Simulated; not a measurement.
# Boron, omega (AlB2-type) under RPBE: structure, energy and stiffness, part 2 of 2

Aim: take boron in the omega (AlB2-type) structure, relax it, solve it on a dense k-mesh, then scale the cell to 7 volumes from 88 to 112 % of the relaxed one and try a fit of the equation of state. Spin polarisation is left out. The k-meshes are 11×11×15 for the relaxation; 17×17×15 for the dense run; 14×14×12 for the volumes.

DFT, RPBE, plane waves (420 eV) with PAW, scalar-relativistic. Earlier steps stand in the parts before.

## Step 3: Dense single point

Input file input.yaml:

```yaml
crystal:
  lattice:
    - [2.8783155179, 0.0, 0.0]
    - [-1.439157759, 2.4926943586, 0.0]
    - [0.0, 0.0, 2.8427084702]
  atoms:
    - { symbol: B, position: [1.0, 0.0, 0.0] }
    - { symbol: B, position: [0.3333333333, 0.6666666667, 0.5] }
    - { symbol: B, position: [0.6666666667, 0.3333333333, 0.5] }
hamiltonian:
  xc: rpbe
  pseudopotentials:
    kind: paw
    paw:
      B: "pseudopotentials/B.paw"
basis:
  ecutwfc: 420
  fft_grid_basis: typed
kpoints:
  mp_grid: { grid: [17, 17, 15], shift: [0, 0, 0] }
magnetization:
  spin_polarized: false
scf:
  occupations: { method: fermi_dirac, width: 0.1 }
output:
  write_density: true
  write_potential: true
  elf: true
  volumetric_format: npy
```

Command:

```console
$ dft run input.yaml --threads 2 --pin off --max-ram 5120MiB --backend cpu --events-out ev --progress --plain --runs-dir out
```

Output (excerpt; [...] marks lines left out):

```text
Warning: RAYON_NUM_THREADS=2 ignored (pool sized by the plan → 2); use --threads N
[...]
Pseudopotentials: kind: paw
Pseudopotential: B, paw, valence charge 3, recommended cutoff 420 eV (normal), <dir>
Functional definition: RPBE
[...]
Crystal: 3 atoms, lattice volume = 20.396 Å³
Basis set: ecut = 420 eV, 405 PW (Γ)
Bands: 9, of which v1, the nominal top of the filled ones, is band 5 counted from 1 (4 counted from 0)
Symmetry: 24 space group operations
Space group: P6/mmm (ITA 191), of the structure as read, at distance tolerance 2.7e-5 Å
k-points: 264 of 4335
[...]
SCF iter   1: F=—  HF=-467.978748 eV  |F-HF|=—  |Δ(HF+E_count)|=         —  Δρ=7.02e-3  dr2=5.35e-3  ethr=1.77e-3  ⟨swp⟩=4.7  Hψ=14541  notcnv=0
[...]
SCF iter   6: F=-467.979234 eV  HF=-467.979234 eV  |F-HF|=1.98e-11  |Δ(HF+E_count)|=   1.59e-9  Δρ=8.42e-7  dr2=8.15e-11  ethr=5.51e-11  ⟨swp⟩=1.6  Hψ=8432  notcnv=0
[...]
SCF converged after 6 iterations
Free energy (F): -467.979234 eV
[...]
E sigma→0 (E₀):  -467.971941 eV
Entropy (-TS):   -0.014587 eV (-4.862 meV/atom)
Fermi energy:    11.433426 eV
[...]
--- Band table (eV; the first three rows and the last of 264) ---
  k-point 0: bands = ["-5.3960", "7.2460", "10.4059", "10.4059", "12.3505", "12.3505", "13.4581", "20.7876", "20.8785"]
[...]
```

It took 1.5 s on 2 threads of Intel Xeon Platinum 8375C at 2.90GHz (Ice Lake), shared host; peak memory 0.35 GiB.

Density in a lattice plane of the grid's cell (edges 2.88 and 2.88 Å, at 0.500 of the third edge), which holds B.

Values in e/Å³, 12 rows by 12 columns:
```
0.19 0.25 0.35 0.52 0.74 0.90 0.90 0.74 0.52 0.35 0.25 0.20
0.27 0.35 0.49 0.67 0.79 0.83 0.81 0.68 0.49 0.35 0.27 0.25
0.41 0.52 0.67 0.69 0.54 0.57 0.72 0.68 0.52 0.41 0.35 0.35
0.60 0.74 0.79 0.54 0.27 0.54 0.79 0.74 0.60 0.52 0.49 0.52
0.81 0.90 0.83 0.57 0.54 0.81 0.90 0.83 0.74 0.68 0.68 0.74
0.91 0.90 0.81 0.72 0.79 0.90 0.93 0.90 0.79 0.72 0.81 0.90
0.81 0.74 0.68 0.68 0.74 0.83 0.90 0.81 0.54 0.57 0.83 0.90
0.60 0.52 0.49 0.52 0.60 0.74 0.79 0.54 0.27 0.54 0.79 0.74
0.41 0.35 0.35 0.41 0.52 0.68 0.72 0.57 0.54 0.69 0.67 0.52
0.27 0.25 0.27 0.35 0.49 0.68 0.81 0.83 0.79 0.67 0.49 0.35
0.19 0.20 0.25 0.35 0.52 0.74 0.90 0.90 0.74 0.52 0.35 0.25
0.17 0.19 0.27 0.41 0.60 0.81 0.91 0.81 0.60 0.41 0.27 0.19
```
Columns run along the first of these edges and rows up along the second, over one cell in 12 and 12 even steps from the bottom left corner. Atoms in the plane (fractional): B at (0.33, 0.67), B at (0.67, 0.33).

ELF in the same plane.

Ten even steps from ' ' (0.01) to '@' (0.89):
```
    ....--==++##%%%%@@@@@@@@%%%%##++==::....    
....::::==++**####%%%%%%%%%%####**==--::....    
..::--==++++********************++==--::::......
----==++++++==----::::::--==++++++====--::::::::
++++****++==::..      ..--==++****++++==------==
**######++--..        ..==**######**++++====++**
%%%%%%##++::        ..--++##%%%%%%##**++++****##
@@@@%%##==::      ..--**%%@@@@@@%%##**++****%%%%
@@@@@@##++::....::==**%%@@@@@@%%##++++==++##%%@@
@@@@%%##++------++##%%@@@@@@%%##++------++##%%@@
@@@@%%##++==++++##%%@@@@@@%%**==::....::++##@@@@
@@%%%%****++**##%%@@@@@@%%**--..      ::==##%%@@
%%##****++++**##%%%%%%##++--..        ::++##%%%%
****++====++++**######**==..        ..--++######
++==------==++++****++==--..      ..::==++****++
--::::::::--====++++++==--::::::----==++++++==--
........::::--==++********************++++==--::
..    ....::--==**####%%%%%%%%%%####**++==::::..
      ....::==++##%%%%@@@@@@@@%%%%##++==--....  
      ..::--++**%%%%@@@@@@@@@@%%%%**++--::..    
```
Columns run along the first of these edges and rows up along the second, over one cell in 24 and 20 even steps from the bottom left corner. Atoms in the plane (fractional): B at (0.33, 0.67), B at (0.67, 0.33).

Both are smooth fields of the valence electrons: close to the nuclei they are not physical.

Outside the cores ELF peaks at 0.89 on the B–B line, 0.8 Å from B.

## Step 4: At 88 % of the relaxed volume

Input file input.yaml:

```yaml
crystal:
  lattice:
    - [2.7582436255, 0.0, 0.0]
    - [-1.3791218127, 2.3887090495, 0.0]
    - [0.0, 0.0, 2.7241219624]
  atoms:
    - { symbol: B, position: [1.0, 0.0, 0.0] }
    - { symbol: B, position: [0.3333333333, 0.6666666667, 0.5] }
    - { symbol: B, position: [0.6666666667, 0.3333333333, 0.5] }
hamiltonian:
  xc: rpbe
  pseudopotentials:
    kind: paw
    paw:
      B: "pseudopotentials/B.paw"
basis:
  ecutwfc: 420
  fft_grid_basis: typed
kpoints:
  mp_grid: { grid: [14, 14, 12], shift: [0, 0, 0] }
magnetization:
  spin_polarized: false
scf:
  occupations: { method: fermi_dirac, width: 0.1 }
  lower_state_search: "off"
output:
  stress: true
```

Command:

```console
$ dft run input.yaml --threads 2 --pin off --max-ram 5120MiB --backend cpu --events-out ev --progress --plain --runs-dir out
```

Output (excerpt; [...] marks lines left out):

```text
Warning: RAYON_NUM_THREADS=2 ignored (pool sized by the plan → 2); use --threads N
[...]
[... 3 set-up lines as earlier in the session ...]
[...]
Crystal: 3 atoms, lattice volume = 17.948 Å³
Basis set: ecut = 420 eV, 351 PW (Γ)
Bands: 9, of which v1, the nominal top of the filled ones, is band 5 counted from 1 (4 counted from 0)
[... 1 set-up line as earlier in the session ...]
Space group: P6/mmm (ITA 191), of the structure as read, at distance tolerance 2.6e-5 Å
k-points: 168 of 2352
[...]
SCF iter   1: F=—  HF=-467.734906 eV  |F-HF|=—  |Δ(HF+E_count)|=         —  Δρ=7.76e-3  dr2=4.10e-3  ethr=1.77e-3  ⟨swp⟩=4.6  Hψ=9344  notcnv=0
[...]
SCF iter   6: F=-467.736184 eV  HF=-467.736184 eV  |F-HF|=4.38e-11  |Δ(HF+E_count)|=  7.01e-10  Δρ=1.55e-6  dr2=2.25e-10  ethr=8.14e-11  ⟨swp⟩=1.9  Hψ=4398  notcnv=0
[...]
SCF converged after 6 iterations
Free energy (F): -467.736184 eV
[...]
E sigma→0 (E₀):  -467.730193 eV
Entropy (-TS):   -0.011982 eV (-3.994 meV/atom)
Fermi energy:    13.284866 eV
[...]
--- Stress (GPa, compression-positive) ---
       42.369513       0.000000       0.000000
        0.000000      42.369513       0.000000
        0.000000       0.000000      22.036648
  P = ⅓ Tr σ = 35.5919 GPa (355.919 kbar)
```

Run time: 0.78 s. Hardware: 2 threads of Intel Xeon Platinum 8375C at 2.90GHz (Ice Lake), shared host; peak memory 0.34 GiB.

## Step 5: At 92 % of the relaxed volume

input.yaml, as its differences from that of step 4:

```diff
@@ -2,5 +2,5 @@
   lattice:
-    - [2.7582436255, 0.0, 0.0]
-    - [-1.3791218127, 2.3887090495, 0.0]
-    - [0.0, 0.0, 2.7241219624]
+    - [2.799417511, 0.0, 0.0]
+    - [-1.3997087555, 2.4243666804, 0.0]
+    - [0.0, 0.0, 2.7647864943]
   atoms:
```

Command:

```console
$ dft run input.yaml --threads 2 --pin off --max-ram 5120MiB --backend cpu --events-out ev --progress --plain --runs-dir out
```

Output (excerpt; [...] marks lines left out):

```text
Warning: RAYON_NUM_THREADS=2 ignored (pool sized by the plan → 2); use --threads N
[...]
[... 3 set-up lines as earlier in the session ...]
[...]
Crystal: 3 atoms, lattice volume = 18.764 Å³
Basis set: ecut = 420 eV, 393 PW (Γ)
Bands: 9, of which v1, the nominal top of the filled ones, is band 5 counted from 1 (4 counted from 0)
[... 2 set-up lines as earlier in the session ...]
k-points: 168 of 2352
[...]
SCF iter   1: F=—  HF=-467.878766 eV  |F-HF|=—  |Δ(HF+E_count)|=         —  Δρ=7.13e-3  dr2=3.24e-3  ethr=1.77e-3  ⟨swp⟩=4.6  Hψ=9307  notcnv=0
[...]
SCF iter   6: F=-467.880149 eV  HF=-467.880149 eV  |F-HF|=8.91e-11  |Δ(HF+E_count)|=  3.43e-10  Δρ=1.04e-6  dr2=1.83e-10  ethr=2.78e-11  ⟨swp⟩=1.1  Hψ=4429  notcnv=0
[...]
SCF converged after 6 iterations
Free energy (F): -467.880149 eV
[...]
E sigma→0 (E₀):  -467.873989 eV
Entropy (-TS):   -0.012320 eV (-4.107 meV/atom)
Fermi energy:    12.608973 eV
[...]
--- Stress (GPa, compression-positive) ---
       25.668233      -0.000000       0.000000
       -0.000000      25.668233       0.000000
        0.000000       0.000000      12.886264
  P = ⅓ Tr σ = 21.4076 GPa (214.076 kbar)
```

Wall time 0.83 s (2 threads of Intel Xeon Platinum 8375C at 2.90GHz (Ice Lake), shared host); peak memory 0.34 GiB.

## Step 6: At 96 % of the relaxed volume

input.yaml, as its differences from that of step 5:

```diff
@@ -2,5 +2,5 @@
   lattice:
-    - [2.799417511, 0.0, 0.0]
-    - [-1.3997087555, 2.4243666804, 0.0]
-    - [0.0, 0.0, 2.7647864943]
+    - [2.8394145936, 0.0, 0.0]
+    - [-1.4197072968, 2.4590051699, 0.0]
+    - [0.0, 0.0, 2.8042887812]
   atoms:
```

Command:

```console
$ dft run input.yaml --threads 2 --pin off --max-ram 5120MiB --backend cpu --events-out ev --progress --plain --runs-dir out
```

Output (excerpt; [...] marks lines left out):

```text
Warning: RAYON_NUM_THREADS=2 ignored (pool sized by the plan → 2); use --threads N
[...]
[... 3 set-up lines as earlier in the session ...]
[...]
Crystal: 3 atoms, lattice volume = 19.580 Å³
Basis set: ecut = 420 eV, 405 PW (Γ)
Bands: 9, of which v1, the nominal top of the filled ones, is band 5 counted from 1 (4 counted from 0)
[... 2 set-up lines as earlier in the session ...]
k-points: 168 of 2352
[...]
SCF iter   1: F=—  HF=-467.957469 eV  |F-HF|=—  |Δ(HF+E_count)|=         —  Δρ=6.93e-3  dr2=4.06e-3  ethr=1.77e-3  ⟨swp⟩=4.6  Hψ=9255  notcnv=0
[...]
SCF iter   6: F=-467.958392 eV  HF=-467.958392 eV  |F-HF|=8.41e-12  |Δ(HF+E_count)|=   1.15e-9  Δρ=9.33e-7  dr2=1.13e-10  ethr=5.13e-11  ⟨swp⟩=1.1  Hψ=4454  notcnv=0
[...]
SCF converged after 6 iterations
Free energy (F): -467.958392 eV
[...]
E sigma→0 (E₀):  -467.952021 eV
Entropy (-TS):   -0.012741 eV (-4.247 meV/atom)
Fermi energy:    11.982054 eV
[...]
--- Stress (GPa, compression-positive) ---
       11.831292      -0.000000       0.000000
       -0.000000      11.831292       0.000000
        0.000000       0.000000       5.434179
  P = ⅓ Tr σ = 9.6989 GPa (96.989 kbar)
```

Run time: 0.79 s. Hardware: 2 threads of Intel Xeon Platinum 8375C at 2.90GHz (Ice Lake), shared host; peak memory 0.34 GiB.

## Step 7: At 100 % of the relaxed volume

input.yaml, as its differences from that of step 6:

```diff
@@ -2,5 +2,5 @@
   lattice:
-    - [2.8394145936, 0.0, 0.0]
-    - [-1.4197072968, 2.4590051699, 0.0]
-    - [0.0, 0.0, 2.8042887812]
+    - [2.8783155179, 0.0, 0.0]
+    - [-1.439157759, 2.4926943586, 0.0]
+    - [0.0, 0.0, 2.8427084702]
   atoms:
```

Command:

```console
$ dft run input.yaml --threads 2 --pin off --max-ram 5120MiB --backend cpu --events-out ev --progress --plain --runs-dir out
```

Output (excerpt; [...] marks lines left out):

```text
Warning: RAYON_NUM_THREADS=2 ignored (pool sized by the plan → 2); use --threads N
[...]
[... 3 set-up lines as earlier in the session ...]
[...]
Crystal: 3 atoms, lattice volume = 20.396 Å³
Basis set: ecut = 420 eV, 405 PW (Γ)
Bands: 9, of which v1, the nominal top of the filled ones, is band 5 counted from 1 (4 counted from 0)
[... 2 set-up lines as earlier in the session ...]
k-points: 168 of 2352
[...]
SCF iter   1: F=—  HF=-467.981860 eV  |F-HF|=—  |Δ(HF+E_count)|=         —  Δρ=6.76e-3  dr2=4.91e-3  ethr=1.77e-3  ⟨swp⟩=4.6  Hψ=9258  notcnv=0
[...]
SCF iter   6: F=-467.982346 eV  HF=-467.982346 eV  |F-HF|=4.43e-12  |Δ(HF+E_count)|=   1.48e-9  Δρ=8.57e-7  dr2=9.49e-11  ethr=5.39e-11  ⟨swp⟩=1.1  Hψ=4466  notcnv=0
[...]
SCF converged after 6 iterations
Free energy (F): -467.982346 eV
[...]
E sigma→0 (E₀):  -467.975737 eV
Entropy (-TS):   -0.013218 eV (-4.406 meV/atom)
Fermi energy:    11.398462 eV
[...]
--- Stress (GPa, compression-positive) ---
        0.346547      -0.000000       0.000000
       -0.000000       0.346547       0.000000
        0.000000       0.000000      -0.632431
  P = ⅓ Tr σ = 0.0202 GPa (0.202 kbar)
```

It took 0.83 s on 2 threads of Intel Xeon Platinum 8375C at 2.90GHz (Ice Lake), shared host; peak memory 0.34 GiB.

## Step 8: At 104 % of the relaxed volume

input.yaml, as its differences from that of step 7:

```diff
@@ -2,5 +2,5 @@
   lattice:
-    - [2.8783155179, 0.0, 0.0]
-    - [-1.439157759, 2.4926943586, 0.0]
-    - [0.0, 0.0, 2.8427084702]
+    - [2.9161924341, 0.0, 0.0]
+    - [-1.4580962171, 2.5254967303, 0.0]
+    - [0.0, 0.0, 2.8801168189]
   atoms:
@@ -27 +27,5 @@
   stress: true
+  write_density: true
+  write_potential: true
+  elf: true
+  volumetric_format: npy
```

Command:

```console
$ dft run input.yaml --threads 2 --pin off --max-ram 5120MiB --backend cpu --events-out ev --progress --plain --runs-dir out
```

Output (excerpt; [...] marks lines left out):

```text
Warning: RAYON_NUM_THREADS=2 ignored (pool sized by the plan → 2); use --threads N
[...]
[... 3 set-up lines as earlier in the session ...]
[...]
Crystal: 3 atoms, lattice volume = 21.212 Å³
Basis set: ecut = 420 eV, 405 PW (Γ)
Bands: 9, of which v1, the nominal top of the filled ones, is band 5 counted from 1 (4 counted from 0)
[... 1 set-up line as earlier in the session ...]
Space group: P6/mmm (ITA 191), of the structure as read, at distance tolerance 2.8e-5 Å
k-points: 168 of 2352
[...]
SCF iter   1: F=—  HF=-467.961296 eV  |F-HF|=—  |Δ(HF+E_count)|=         —  Δρ=6.54e-3  dr2=5.46e-3  ethr=1.77e-3  ⟨swp⟩=4.6  Hψ=9245  notcnv=0
[...]
SCF iter   6: F=-467.961468 eV  HF=-467.961468 eV  |F-HF|=1.01e-11  |Δ(HF+E_count)|=   1.59e-9  Δρ=8.74e-7  dr2=1.00e-10  ethr=5.55e-11  ⟨swp⟩=4.5  Hψ=7121  notcnv=0
[...]
SCF converged after 6 iterations
Free energy (F): -467.961468 eV
[...]
E sigma→0 (E₀):  -467.954605 eV
Entropy (-TS):   -0.013725 eV (-4.575 meV/atom)
Fermi energy:    10.853376 eV
[...]
--- Stress (GPa, compression-positive) ---
       -9.189051      -0.000000       0.000000
       -0.000000      -9.189051       0.000000
        0.000000       0.000000      -5.557253
  P = ⅓ Tr σ = -7.9785 GPa (-79.785 kbar)
--- Band table (eV; the first three rows and the last of 168) ---
  k-point 0: bands = ["-5.5428", "6.8646", "9.9013", "9.9013", "11.8194", "11.8194", "12.6548", "19.8295", "20.1362"]
[...]
```

It took 1.1 s on 2 threads of Intel Xeon Platinum 8375C at 2.90GHz (Ice Lake), shared host; peak memory 0.35 GiB.

## Step 9: At 108 % of the relaxed volume

input.yaml, as its differences from that of step 8:

```diff
@@ -2,5 +2,5 @@
   lattice:
-    - [2.9161924341, 0.0, 0.0]
-    - [-1.4580962171, 2.5254967303, 0.0]
-    - [0.0, 0.0, 2.8801168189]
+    - [2.9531101815, 0.0, 0.0]
+    - [-1.4765550908, 2.5574684374, 0.0]
+    - [0.0, 0.0, 2.9165778645]
   atoms:
@@ -27,5 +27 @@
   stress: true
-  write_density: true
-  write_potential: true
-  elf: true
-  volumetric_format: npy
```

Command:

```console
$ dft run input.yaml --threads 2 --pin off --max-ram 5120MiB --backend cpu --events-out ev --progress --plain --runs-dir out
```

Output (excerpt; [...] marks lines left out):

```text
Warning: RAYON_NUM_THREADS=2 ignored (pool sized by the plan → 2); use --threads N
[...]
[... 3 set-up lines as earlier in the session ...]
[...]
Crystal: 3 atoms, lattice volume = 22.027 Å³
Basis set: ecut = 420 eV, 405 PW (Γ)
Bands: 9, of which v1, the nominal top of the filled ones, is band 5 counted from 1 (4 counted from 0)
[... 2 set-up lines as earlier in the session ...]
k-points: 168 of 2352
[...]
SCF iter   1: F=—  HF=-467.903545 eV  |F-HF|=—  |Δ(HF+E_count)|=         —  Δρ=6.30e-3  dr2=5.75e-3  ethr=1.77e-3  ⟨swp⟩=4.7  Hψ=9220  notcnv=0
[...]
SCF iter   6: F=-467.903487 eV  HF=-467.903487 eV  |F-HF|=1.13e-11  |Δ(HF+E_count)|=  3.17e-10  Δρ=9.42e-7  dr2=1.37e-10  ethr=5.45e-11  ⟨swp⟩=1.1  Hψ=4473  notcnv=0
[...]
SCF converged after 6 iterations
Free energy (F): -467.903487 eV
[...]
E sigma→0 (E₀):  -467.896366 eV
Entropy (-TS):   -0.014244 eV (-4.748 meV/atom)
Fermi energy:    10.342539 eV
[...]
--- Stress (GPa, compression-positive) ---
      -17.099000       0.000000       0.000000
        0.000000     -17.099000       0.000000
        0.000000       0.000000      -9.536311
  P = ⅓ Tr σ = -14.5781 GPa (-145.781 kbar)
```

It took 1.1 s on 2 threads of Intel Xeon Platinum 8375C at 2.90GHz (Ice Lake), shared host; peak memory 0.34 GiB.

## Step 10: At 112 % of the relaxed volume

input.yaml, as its differences from that of step 9:

```diff
@@ -2,5 +2,5 @@
   lattice:
-    - [2.9531101815, 0.0, 0.0]
-    - [-1.4765550908, 2.5574684374, 0.0]
-    - [0.0, 0.0, 2.9165778645]
+    - [2.98912727, 0.0, 0.0]
+    - [-1.494563635, 2.588660151, 0.0]
+    - [0.0, 0.0, 2.952149393]
   atoms:
```

Command:

```console
$ dft run input.yaml --threads 2 --pin off --max-ram 5120MiB --backend cpu --events-out ev --progress --plain --runs-dir out
```

Output (excerpt; [...] marks lines left out):

```text
Warning: RAYON_NUM_THREADS=2 ignored (pool sized by the plan → 2); use --threads N
[...]
[... 3 set-up lines as earlier in the session ...]
[...]
Crystal: 3 atoms, lattice volume = 22.843 Å³
Basis set: ecut = 420 eV, 405 PW (Γ)
Bands: 9, of which v1, the nominal top of the filled ones, is band 5 counted from 1 (4 counted from 0)
[... 2 set-up lines as earlier in the session ...]
k-points: 168 of 2352
[...]
SCF iter   1: F=—  HF=-467.815201 eV  |F-HF|=—  |Δ(HF+E_count)|=         —  Δρ=6.05e-3  dr2=5.82e-3  ethr=1.77e-3  ⟨swp⟩=4.7  Hψ=9201  notcnv=0
[...]
SCF iter   6: F=-467.814985 eV  HF=-467.814985 eV  |F-HF|=7.63e-11  |Δ(HF+E_count)|=  1.71e-10  Δρ=1.07e-6  dr2=2.29e-10  ethr=6.26e-11  ⟨swp⟩=1.1  Hψ=4469  notcnv=0
[...]
SCF converged after 6 iterations
Free energy (F): -467.814985 eV
[...]
E sigma→0 (E₀):  -467.807618 eV
Entropy (-TS):   -0.014733 eV (-4.911 meV/atom)
Fermi energy:    9.862459 eV
[...]
--- Stress (GPa, compression-positive) ---
      -23.641479       0.000000       0.000000
       -0.000000     -23.641479       0.000000
        0.000000       0.000000     -12.739673
  P = ⅓ Tr σ = -20.0075 GPa (-200.075 kbar)
```

It took 0.87 s on 2 threads of Intel Xeon Platinum 8375C at 2.90GHz (Ice Lake), shared host; peak memory 0.34 GiB.

## Step 11: Fitting the volumes

The cell was scaled evenly, with its shape and the fractional positions fixed.

```tsv
V (Å³/atom)	E − E₀ (meV/atom)	P from the stress (GPa)	P from the fit (GPa)
5.983	81.8	35.59	35.61
6.255	33.9	21.41	21.36
6.527	7.9	9.70	9.64
6.799	0.0	0.02	-0.02
7.071	7.0	-7.98	-8.01
7.342	26.4	-14.58	-14.62
7.614	56.0	-20.01	-20.10
```

A third-order Birch-Murnaghan fit gives V₀ = 6.798 Å³/atom, B₀ = 219 GPa and B₀′ = 3.8; it misses no point by more than 0.02 meV/atom.

## Step 12: Summary of results

The summary covers parts 1 to 2.

| quantity | value |
| --- | --- |
| space group (spins left aside) | P6/mmm (No. 191) |
| conventional cell | a = 2.878 Å, c = 2.843 Å (c/a = 0.988) |
| volume | 6.799 Å³/atom |
| shortest distance | 1.662 Å |
| gap on the mesh | none (levels filled in part) |
| relative to alpha-rhombohedral (B12) | +1016 meV/atom |
| highest ELF outside the cores | 0.89, 0.84 Å from the nearest atom |
| V₀, B₀, B₀′ | 6.798 Å³/atom, 219 GPa, 3.8 |

In words: From the guessed start the volume grew by 3.7 % in 20 steps. Against the reference form of boron (alpha-rhombohedral (B12), computed apart with the same settings) it stands 1016 meV/atom higher. Levels at the Fermi energy are filled in part, as in a metal. B₀ comes out at 219 GPa; letting shape and positions relax at each volume could only lower it. Relaxation kept the symmetry; phonons were not checked.
